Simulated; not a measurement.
## rocksalt-structured ErS

Level of theory: DFT, PBE+U (U_eff = 6 eV on Er 4f), scalar-relativistic, collinear spin; plane waves to 420 eV with PAW datasets, 10×10×10 k-mesh, Gaussian smearing of 0.05 eV. The datasets are the program's generated set soft_2.

```cif
data_structure
_symmetry_space_group_name_H-M 'Fm-3m'
_symmetry_Int_Tables_number 225
_cell_length_a 5.7683
_cell_length_b 5.7683
_cell_length_c 5.7683
_cell_angle_alpha 90.000
_cell_angle_beta 90.000
_cell_angle_gamma 90.000
_cell_volume 191.93
loop_
_atom_site_label
_atom_site_type_symbol
_atom_site_symmetry_multiplicity
_atom_site_Wyckoff_symbol
_atom_site_fract_x
_atom_site_fract_y
_atom_site_fract_z
_atom_site_occupancy
Er1 Er 4 b 0.50000 0.00000 0.00000 1
S1 S 4 a 0.00000 0.00000 0.00000 1
```

The Crystallography Open Database holds a cell of this formula and space group, from which this one stands far in volume, proportions or bonds. The database's entry of this formula in the relaxed cell's space group, Fm-3m, has axes of 5.442 × 5.442 × 5.442 Å and 20.15 Å³/atom (1978), the relaxed one 5.768 × 5.768 × 5.768 Å and 23.99.

Magnetic state: ferromagnetic, site spin moments Er 2.01 μB.

Task: Which orbitals make up the states within about 0.6 eV of each band edge?

Result: Valence edge: Er 4f 98 %. Conduction edge: Er 5d 93 %. Shares are among the projected shells; the gap is 0.46 eV.

Density of states (tetrahedra, averaged over 0.5 eV; states/eV per cell of 2 atoms; energy in eV from the Fermi level; projections on Löwdin-orthogonalised atomic orbitals, summed over sites):

```tsv
E	total	Er 4f up	Er 4f down	S 3p	Er 5d up	Er 5d down
-5.10	0.2	0.0	0.0	0.1	0.0	0.0
-4.60	1.4	0.0	0.0	0.9	0.2	0.2
-4.10	1.8	0.1	0.0	1.2	0.1	0.1
-3.60	1.9	0.2	0.0	1.4	0.1	0.1
-3.10	6.4	1.6	0.1	3.8	0.4	0.5
-2.60	3.7	2.3	0.1	1.1	0.1	0.1
-2.10	3.4	3.1	0.0	0.3	0.0	0.0
-1.60	7.1	6.7	0.0	0.3	0.1	0.0
-1.10	3.8	0.0	3.7	0.1	0.0	0.0
-0.60	4.4	0.0	4.3	0.1	0.0	0.0
-0.10	1.8	0.0	1.8	0.0	0.0	0.0
0.40	0.1	0.0	0.0	0.0	0.0	0.0
0.90	0.3	0.0	0.0	0.0	0.1	0.1
1.40	0.4	0.0	0.0	0.0	0.2	0.2
1.90	0.7	0.0	0.0	0.1	0.3	0.3
2.40	1.1	0.0	0.0	0.1	0.4	0.4
2.90	1.3	0.0	0.0	0.1	0.5	0.4
```

The gap runs from the occupied 4f levels to the empty 5d band of the same element, so it moves with the U that sets the depth of the f levels.

With a Hubbard U or exact exchange the result depends on the state in which the open shell ends, and a lower one can't be excluded. Spin–orbit coupling, which matters for such heavy elements, is left out. The order of the orbitals lowers the symmetry, along an axis that is one of several equivalent ones. Site moments are of spin, integrated over atomic spheres. The run holds 1.0 f electrons more on Er than the trivalent ion has, so it is divalent here. In such compounds it is trivalent as a rule, so this state, and the gap that comes with it, is likely an artefact, and the extra f charge swells the ion.

A lower state of the open shells can't be excluded, and forces and pressures are less sure for it.

A run of the calculation behind this (2 atoms in its input, 2 SCF iterations) took 24 s of wall time on 2 threads of Arm Neoverse V2, with a peak memory of 0.61 GiB. The command was `dft run input.yaml --threads 2 --pin off --max-ram 2662MiB --backend cpu --events-out ev --progress --plain --runs-dir out`. The host was shared, and the program was a development build.
